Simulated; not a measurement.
MoS2 (2H monolayer) was relaxed with 5 functionals, cell and atoms free, the symmetry of the start kept (meshes: PBE 12×12×1, r2SCAN 12×12×1, PBEsol 12×12×1, LDA 12×12×1, HSE06 6×6×1). Spin-unpolarised throughout; all numbers are computed.

The HSE06 result:
```yaml
crystal:
  lattice:
    - [3.15003, 0.00000, 0.00000]
    - [-1.57502, 2.72801, 0.00000]
    - [0.00000, 0.00000, 30.57252]
  atoms:
    - { symbol: Mo, position: [0.33333, 0.66667, 0.29438] }
    - { symbol: S, position: [0.66667, 0.33333, 0.34501] }
    - { symbol: S, position: [0.66667, 0.33333, 0.24375] }
```
Two periodic directions, a and b.

In-plane lattice: a = 3.150 Å, b = 3.150 Å, γ = 120.0°; thickness between the outer nuclei 3.10 Å. Mo is surrounded by 6 S at 2.39 Å; S is surrounded by 3 Mo at 2.39 Å.

Task: What lattice does LDA give?

Result: a = 3.120 Å; the area differs by -1.9 % from HSE06's. Around Mo lie 6 S at 2.38 Å; around S lie 3 Mo at 2.38 Å.

Task: How does the cell change with PBE?

Result: a = 3.185 Å; the area differs by +2.2 % from HSE06's. Around Mo lie 6 S at 2.41 Å; around S lie 3 Mo at 2.41 Å.

Task: Held at the r2SCAN cell, what mean stress do LDA and PBE find, and does its sign point to their own minimum?

Result: Yes. LDA -4.20 N/m, and its relaxed area is -4.0 % from r2SCAN's; PBE +0.42 N/m, and its relaxed area is +0.1 % from r2SCAN's. Compression counts positive, so a positive stress asks for a larger cell.

Wall-clock times with 3 atoms in the input: LDA single point, 3.2 s; PBE band structure, 4.6 s; PBEsol relaxation, 12 s; LDA relaxation, 12 s; PBE relaxation, 18 s; r2SCAN relaxation, 25 s; HSE06 relaxation, 2.4 min. They ran on 4 threads of Arm Neoverse V2. The times give a sense of scale, and aren't a controlled comparison. The hosts were shared, and the program was a development build.
